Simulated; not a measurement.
Relaxation of NiPdO2 in the delafossite structure, step by step

Level of theory: DFT, PBE+U (U_eff = 6.2 eV on Ni 3d), scalar-relativistic, collinear spin; plane waves to 420 eV with PAW datasets, Γ-centred 6×6×6 mesh, 0.05 eV Gaussian smearing; PAW files: the program's generated set soft_2.

The cell came from substitution into a structure type; no database entry of this phase was matched, which doesn't show that none exists.

```yaml
crystal:
  lattice:
    - [1.5767596176, 0.9103425896, 5.86709098]
    - [-1.5767596176, 0.9103425896, 5.86709098]
    - [0.0, -1.8206851793, 5.86709098]
  atoms:
    - { symbol: Pd, position: [0.0, 0.0, 0.0], spin: -0.36 }
    - { symbol: Ni, position: [0.5, 0.5, 0.5], spin: 1.84 }
    - { symbol: O, position: [0.1078667266, 0.1078667266, 0.1078667266] }
    - { symbol: O, position: [0.8921332734, 0.8921332734, 0.8921332734] }
basis:
  ecutwfc: 420
  ecutrho_ratio: 4
kpoints:
  mp_grid: { grid: [6, 6, 6] }
hamiltonian:
  xc: pbe
  hubbard:
    sites:
      - { species: Ni, l: d, u_eff: 6.2, starting_ns: start.occupation_matrices }
    ns_hold: { iters: 6 }
scf:
  occupations: { method: gaussian, width: 0.05 }
  lower_state_search: "off"
output:
  forces: true
  stress: true
  eigenvalues: true
  populations: true
magnetization:
  spin_polarized: true
relax:
  f_tol: 0.04
  max_steps: 40
  cell: { stress_tol: 0.4, fix: [volume] }
```

Launched as:
```sh
dft run input.yaml --threads 2 --pin off --max-ram 2662MiB --backend cpu --events-out ev --progress --plain --runs-dir out
```

Positions (Å) and forces (eV/Å) at the first step:

```xyz
4
Lattice="1.577 0.910 5.867 -1.577 0.910 5.867 0.000 -1.821 5.867" Properties=species:S:1:pos:R:3:forces:R:3 pbc="T T T"
Pd    0.000    0.000    0.000    0.000    0.000    0.000
Ni    0.000    0.000    8.801    0.000    0.000    0.000
O     0.000    0.000    1.899    0.000    0.000    0.725
O     0.000    0.000   15.703    0.000    0.000   -0.725
```

Task: Where does the relaxation end?

Result: After 4 further evaluations the energy is 15.7 meV/atom lower and the largest force component 0.014 eV/Å; space group R-3m. The volume was held, and the pressure there is -9.0 GPa, so this isn't the equilibrium cell, whose volume is 11.5 against 12.6 Å³/atom here.
```xyz
4
Lattice="1.555 0.898 6.034 -1.555 0.898 6.034 0.000 -1.795 6.034" Properties=species:S:1:pos:R:3 pbc="T T T"
Pd    0.000    0.000    0.000
Ni    0.000    0.000    9.051
O     0.000    0.000    1.951
O     0.000    0.000   16.152
```

The course:

```
step  E − E(end) (meV/atom)  largest force component (eV/Å)  P (GPa)  a (Å)  b (Å)  c (Å)  accepted
   1                  15.70                           0.725    -5.24  6.143  6.143  6.143       yes
   2                   2.37                           0.369    -7.94  6.264  6.264  6.264       yes
   3                   0.52                           0.125    -8.89  6.296  6.296  6.296       yes
   4                   0.32                           0.014    -9.06  6.296  6.296  6.296       yes
   5                   0.00                           0.014    -9.03  6.296  6.296  6.296       yes
```

Late in the path the plane-wave basis is renewed for the changed cell, which shifts energy and pressure at the same geometry (Pulay error), so rows before the renewal hold an offset.

The run read the state of its open shells from an earlier run, which isn't shown.

Step 4 in full:

```xyz
4
Lattice="1.555 0.898 6.034 -1.555 0.898 6.034 0.000 -1.795 6.034" Properties=species:S:1:pos:R:3:forces:R:3 pbc="T T T"
Pd    0.000    0.000    0.000    0.000    0.000    0.000
Ni    0.000    0.000    9.051    0.000    0.000    0.000
O     0.000    0.000    1.951    0.000    0.000    0.014
O     0.000    0.000   16.152    0.000    0.000   -0.014
```

Run time: 28 s on 2 threads of Arm Neoverse V2, with other jobs on the host, peak memory 0.44 GiB.

Open d and f shells can converge to several self-consistent states; this is the one that the run reached. The k-mesh is coarse, so small energy differences aren't converged.
